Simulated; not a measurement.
A relaxed cell of Ge2TeO is given with its symmetry left out. The cell was found from a structure generator's guess, not taken from experiment.

Theory: DFT PBE, scalar-relativistic, plane waves, PAW. Cutoff 420 eV, Γ-centred mesh, Gaussian smearing, no spin polarisation.

```cif
data_structure
_symmetry_space_group_name_H-M 'P 1'
_symmetry_Int_Tables_number 1
_cell_length_a 4.6750
_cell_length_b 4.6750
_cell_length_c 4.7238
_cell_angle_alpha 90.000
_cell_angle_beta 90.000
_cell_angle_gamma 120.000
_cell_volume 89.41
loop_
_atom_site_label
_atom_site_type_symbol
_atom_site_fract_x
_atom_site_fract_y
_atom_site_fract_z
_atom_site_occupancy
Ge1 Ge 0.33333 0.66667 0.50491 1
Ge2 Ge 0.66667 0.33333 0.50491 1
Te1 Te 0.00000 0.00000 0.84810 1
O1 O 0.00000 0.00000 0.26095 1
```

The zero of energy is the elements' standard structures at the same level (O₂ as a molecule); no fitted shifts are applied.

**Question.** What space group does it have?

**Answer.** P6mm (No. 183). Conventional cell: a = 4.675 Å, c = 4.724 Å. Around Ge lie 3 Ge at 2.70 Å, 3 O at 2.93 Å and 3 Te at 3.15 Å; Te is surrounded by 1 O at 1.95 Å, 1 O at 2.77 Å and 6 Ge at 3.15 Å; around O lie 1 Te at 1.95 Å, 1 Te at 2.77 Å and 6 Ge at 2.93 Å.

**Question.** How far does it lie from the elements in energy?

**Answer.** +0.12 eV/atom. The separate elements lie lower, so it is unstable against them.

**Question.** Is it a metal?

**Answer.** Yes, bands cross the Fermi level on the 12×12×10 mesh.

The last run used a 12×12×10 mesh (in the run's order of axes) for its 4-atom cell and Gaussian smearing of 0.10 eV. No dispersion correction is applied, so the spacing and binding between layers, chains or molecules are poorly described. These runs have no spin–orbit coupling, which can matter for Te. The reference form of Te is held partly by dispersion forces, which this level lacks. Symmetry constrained the relaxation, so the result can be a saddle point. Another cell of Ge2TeO relaxed alike, in R-3m, lies 0.50 eV/atom lower, so this cell isn't the stable form at this level.

Wall-clock times with 4 atoms in the input, where recorded: PBE single point, 11 s; PBE cell relaxation (3 runs), 95 s to 10 min each. They ran on one thread of Intel Xeon at 2.5 GHz (Skylake/Cascade Lake). Launch command: `dft run input.yaml --threads 1 --pin off --max-ram 2560MiB --backend cpu --events-out ev --progress --plain --runs-dir out`. Each time covers all that its run computed. The hosts were shared with other jobs. The program was a development build.
